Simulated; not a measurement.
# Structures of TeAu₃: which is lowest?

Plane-wave DFT with scalar-relativistic PAW potentials, cutoff 420 eV, Γ-centred meshes chosen by cell and gap, Gaussian smearing with energies taken to zero width. Every cell was relaxed (cell and atoms) in a run of its own, within the symmetry of its start. Functional: PBE.

Relaxed structures (starts from databases or built by putting these elements on another compound's sites):
A. P6/mmm, 4 atoms in the computed cell, a = 4.989 Å, c = 5.383 Å; sites (symmetry × multiplicity) Te 6/mmm × 1, Au -6m2 × 2 + 6/mmm × 1; start: built
B. Pm-3m, 4 atoms in the computed cell, a = 4.325 Å; sites (symmetry × multiplicity) Te m-3m × 1, Au 4/mm.m × 3; start: built
C. P6_3/mmc, 8 atoms in the computed cell, a = 4.902 Å, c = 8.527 Å; sites (symmetry × multiplicity) Te -6m2 × 2, Au -6m2 × 2 + 3m. × 4; start: built

Q: Rank them by energy. Could pressure change the order?

A:
```csv
structure,group,E − E(lowest) (meV/atom),V (Å³/atom),gap on mesh (eV)
B,Pm-3m,0.0,20.22,0.00
C,P6_3/mmc,100,22.18,0.00
A,P6/mmm,196,29.01,0.00
```

B is lowest, 100 meV/atom under C. The lowest is also the densest of these, so pressure wouldn't bring one of the others in at first order. Other structures may lie lower than all of these, and vibrations aren't counted.

Spin-orbit coupling is left out, which matters for the bands of heavy elements.

Cost: 3 timed runs behind this (PBE cell relaxation; inputs of 4 to 8 atoms) took 31 s to 7.4 min of wall time each, on one thread of Arm Neoverse V1 or Intel Xeon 6975P-C (Granite Rapids). Launch command: `dft run input.yaml --threads 1 --pin off --max-ram 2560MiB --backend cpu --events-out ev --progress --plain --runs-dir out`. The hosts were shared, and the program was a development build.
